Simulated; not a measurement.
## Run on ErN

System: ErN (rock salt type), 2 atoms in the cell.

Input (lattice in Å, positions in fractions of it; a bare `kind: paw` takes the build's default datasets)
```yaml
crystal:
  lattice:
    - [0, 2.42, 2.42]
    - [2.42, 0, 2.42]
    - [2.42, 2.42, 0]
  atoms:
    - { symbol: Er, position: [0, 0, 0] }
    - { symbol: "N", position: [0.5, 0.5, 0.5] }
kpoints:
  mp_grid: { grid: [8, 8, 8] }
hamiltonian:
  xc: pbe
  pseudopotentials:
    kind: paw
    paw:
      Er: "pseudopotentials/pbe/paw/dft_paw_generated_hard_1/Er.paw"
      "N": "pseudopotentials/pbe/paw/dft_paw_generated_hard_1/N.paw"
scf:
  occupations: { method: fermi_dirac, width: 0.1 }
  convergence: { dr2_threshold: "1e-10 eV" }
  max_iter: 300
output:
  forces: true
  stress: true
  eigenvalues: true
```

Computed with PBE, plane waves, PAW datasets (generated hard set).

Output, in brief

```
Plane-wave cutoff used : 700 eV
Pressure               : -1.03 GPa
Smearing term TS       : 233.6 meV/atom
Gap on the mesh        : none (metallic)
Valence electrons      : 37
Irreducible k-points   : 29
CPU time               : roughly 6 core-seconds on a shared host
```

Stress tensor in GPa, compression positive:
```
-1.03  0.00  0.00
 0.00 -1.03  0.00
 0.00  0.00 -1.03
```

The stress includes the program's correction for the finite plane-wave basis.

The k-mesh is modest, so these values aren't fully converged in k. The open f shell is treated without spin here, so this is a model state and not the ground state.
